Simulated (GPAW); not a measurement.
Crystal: CuO.

```
Cu O
1.0
     3.17550    0.00000    0.00000
     0.00000    3.17550    0.00000
     0.00000    0.00000    4.64953
Cu O
2 2
Direct
  0.00000 0.00000 0.00000
  0.50000 0.50000 0.00000
  0.50000 0.00000 0.26700
  0.00000 0.50000 0.73300
```

The cell was built by a generator and needn't be a form met in nature.

Base run:

```yaml
Program: GPAW 26.7.0
Functional: r2SCAN
Potentials_or_basis: GPAW PAW data sets (gpaw-data 1.2.1)
Cutoff: 800 eV
Basis: pw
k_mesh: 7 × 7 × 5
Occupations: fermi-dirac, width 0.05 eV
Spin: no spin polarisation
Hubbard_terms: Cu d U = 1 eV
```

Its results: band gap on the k mesh none (metal or under the smearing width); pressure 11.9 GPa; largest force 1.212 eV/Å.

Task: The run is repeated on the same cell with these changes: hubbard terms from Cu d U = 1 eV to none. What comes out?

Result: Band gap on the k mesh none (metal or under the smearing width); pressure 12.4 GPa; largest force 1.196 eV/Å.

Caveats: with this Cu data set, volumes or pressures lay over 1.5 % or 2 GPa off other programs in two to four cells of ten; the PAW data sets were made with another functional, which shifts forces and pressure a little; the run has no spin polarisation; U without spin polarisation on a metal has little footing (some runs); semilocal functionals often make such compounds metallic where correlation or magnetic order opens a gap, which also shifts bond lengths (some runs).

Not every run made on this cell is shown here.

Wall time of the runs with 4 atoms in the input: r2SCAN+U single point, 2.7 min; r2SCAN single point, 2.9 min. They ran on one thread of Arm Neoverse V1. This isn't a like-for-like benchmark. The hosts were shared with other jobs, which can slow a run.
